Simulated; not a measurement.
Level of theory: DFT PBE, scalar-relativistic, plane waves, PAW. Cutoff 420 eV, Γ-centred meshes of about 0.25 Å⁻¹ or finer for metals and 0.3 Å⁻¹ for insulators (2π included), Gaussian smearing. No spin polarisation.

Temperature and zero-point effects are left out.

Two relaxed structures of TaF₄:

1.

```xyz
10
Lattice="5.6014 0.0000 0.0000 0.0000 10.7965 0.0000 0.0000 0.0000 2.8576" Properties=species:S:1:pos:R:3 pbc="T T T"
Ta    0.0000    0.0000    0.0000
Ta    2.8007    5.3982    0.0000
F     4.3464    4.3338    0.0000
F     1.5457    1.0645    0.0000
F     3.6721    6.6645    1.4288
F     4.7300    1.2663    1.4288
F     0.8714    9.5302    1.4288
F     1.9293    4.1320    1.4288
F     4.0557    9.7320    0.0000
F     1.2550    6.4627    0.0000
```

2.

```xyz
5
Lattice="-2.0601 2.0601 4.5351 2.0601 -2.0601 4.5351 2.0601 2.0601 -4.5351" Properties=species:S:1:pos:R:3 pbc="T T T"
Ta    0.0000    0.0000    0.0000
F     0.0000    0.0000    7.1842
F     0.0000    2.0601    0.0000
F     2.0601    0.0000    0.0000
F     0.0000    0.0000    1.8859
```

Question: Which would you expect to be lower, and how large is the difference?

Answer: Cell 1 is lower, by 8 meV/atom. Cell 1 has space group Pbam (No. 55), 17.3 Å³/atom and no gap on its mesh; cell 2 has space group I4/mmm (No. 139), 15.4 Å³/atom and no gap. Counting F atoms around Ta (those within 1.25 times the shortest such distance or 1.15 times the sum of covalent radii; a plus sign parts nearer from farther groups), cell 1 and cell 2 both have Ta 2+4. Both come from trial cells of a structure search.

The k mesh leaves some 4 meV/atom of noise in the energy of each metallic cell. No dispersion correction is applied, so the spacing and binding between layers, chains or molecules are poorly described (Pbam, I4/mmm), and this can change margins and order among such cells. Spin–orbit coupling, which can matter for Ta, is left out. In I4/mmm an odd number of electrons in the primitive cell allows no gap without spin; a larger cell or a magnetic state could open one. A magnetic state wasn't ruled out in cells without spin, among them I4/mmm. Trial moments fell under 0.15 μB along the way in Pbam; another start might hold them. With atoms moved at random, cell 1 came back. Cell 2 had no clear such test and can be a saddle point.

The two structures are nearly degenerate, and the small margin doesn't settle which is the ground state. They join similar TaF₆ octahedra differently: Pbam has edge-sharing chains, I4/mmm has corner-sharing layers. In both, the two terminal Ta–F bonds are shorter than the four bridging ones, as expected when a bridging fluoride divides its bonding between two metals.

Ta(IV) has one d electron. In the chains the metal atoms are only 2.8576 Å apart, close enough for direct d–d overlap, whereas in the layers they interact mainly through fluoride. This metal–metal bonding may offset the cation repulsion across the shared edges and give the chains their slight lead. The missing dispersion is another possible reason, since it would probably favour the denser layered cell.

The metallic chain is also probably not the end point. Its repeat holds a single Ta along the chain, which rules out the pairing known from related d¹ halides such as NbCl₄; a doubled repeat could lower the energy and open a gap.

Wall time of the runs, where recorded: PBE single point (4 runs, 5 to 10 atoms), 10 to 38 s each on one thread; PBE cell relaxation (2 runs, 5 to 10 atoms), 24 to 68 s each on one thread; PBE phonon run, 4 min on 3 threads. They ran on Arm Neoverse V2. Launch command of the longest: `dft run input.yaml --threads 3 --pin off --max-ram 7680MiB --backend cpu --events-out ev --progress --plain --runs-dir out`. Each time covers all that its run computed. The hosts were shared with other jobs. The program was a development build.
